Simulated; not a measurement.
# 5 guesses for HfGe₂ and where they end

All numbers below come from DFT PBE, scalar-relativistic, plane waves, PAW. Settings: cutoff 420 eV, Γ-centred meshes spaced at most about 0.3 Å⁻¹, and about 0.25 Å⁻¹ or finer for metals (2π included), Gaussian smearing. No spin polarisation in the final relaxations.

Each guess was relaxed in cell and atoms at zero pressure, within the symmetry of its start. These are static total energies at zero pressure. Coordination counts Ge atoms around Hf (those within 1.25 times the shortest such distance or 1.15 times the sum of covalent radii, 1.27 where that leaves under three).

```tsv
guess	made from	start group	V start (Å³/atom)	end group	V end (Å³/atom)	coordination at the end	gap on mesh (eV)	E over the lowest end (meV/atom)
1	ErHg2 type	P6/mmm	17.3	P6/mmm	18.6	Hf 12	0	168
2	random cell	P4/mmm	20.6	P4/mmm	25.5	Hf 6	0	410
3	Ga2Cu type	P4/mmm	18.2	P4/mmm	19.4	Hf 8	0	0
4	MgBr2 type	P-3m1	18.7	?	?	?	?	?
5	B2O type	P-3m1	20.0	P-3m1	27.8	Hf 4	0	622
```

Guess 4 as it starts:

```xyz
3
Lattice="3.3920 0.0000 0.0000 -1.6960 2.9375 0.0000 0.0000 0.0000 5.6294" Properties=species:S:1:pos:R:3 pbc="T T T"
Hf    0.0000    0.0000    0.0000
Ge    0.0000    1.9584    1.3143
Ge    1.6960    0.9792    4.3151
```

Q: Predict the end of this guess and its energy over the lowest end.

A: It ends in Hf and Ge ordered on fcc sites, space group P-3m1 (No. 164), with a = 3.116 Å, c = 6.818 Å, 19.1 Å³/atom and no gap. It lies 161 meV/atom over the lowest end, above guess 3 and within the noise of guess 1. Counting Ge atoms around Hf, this end has Hf 6 and the lowest (guess 3) has Hf 8. The lowest (guess 3) holds Ge–Ge pairs (shortest 2.50 Å); in this end the shortest Ge–Ge distance is 2.89 Å, near bonding range too.

```yaml
crystal:
  lattice:
    - [3.11634, 0.00000, 0.00000]
    - [-1.55817, 2.69883, 0.00000]
    - [0.00000, 0.00000, 6.81802]
  atoms:
    - { symbol: Hf, position: [0.00000, 0.00000, 0.00000] }
    - { symbol: Ge, position: [0.33333, 0.66667, 0.33415] }
    - { symbol: Ge, position: [0.66667, 0.33333, 0.66585] }
```

The zero of energy is the elements' standard structures at the same level; no fitted shifts are applied.

Q: Is the lowest end bound against the elements?

A: Yes: its formation energy is −0.24 eV/atom. It lies below the elements, which doesn't yet make it stable against other compounds or structures.

For metals, differences of a few meV/atom aren't resolved. Spin–orbit coupling, which can matter for Hf, is left out. Cells relaxed within their symmetry can be saddle points. The part of the Crystallography Open Database at hand lists HfGe2 in space group No. 63, which no cell shown has. Some structure types and database cells were kept out of the candidates from the start, so a known form may be missing.

Timing: 5 of the runs behind this (PBE cell relaxation; inputs of 3 to 6 atoms) needed 3 to 6.2 min of wall time each (median 4.2 min), on one thread of Intel Xeon at 2.5 GHz (Skylake/Cascade Lake). Launch command: `dft run input.yaml --threads 1 --pin off --max-ram 2560MiB --backend cpu --events-out ev --progress --plain --runs-dir out`. The hosts were shared, and the program was a development build.
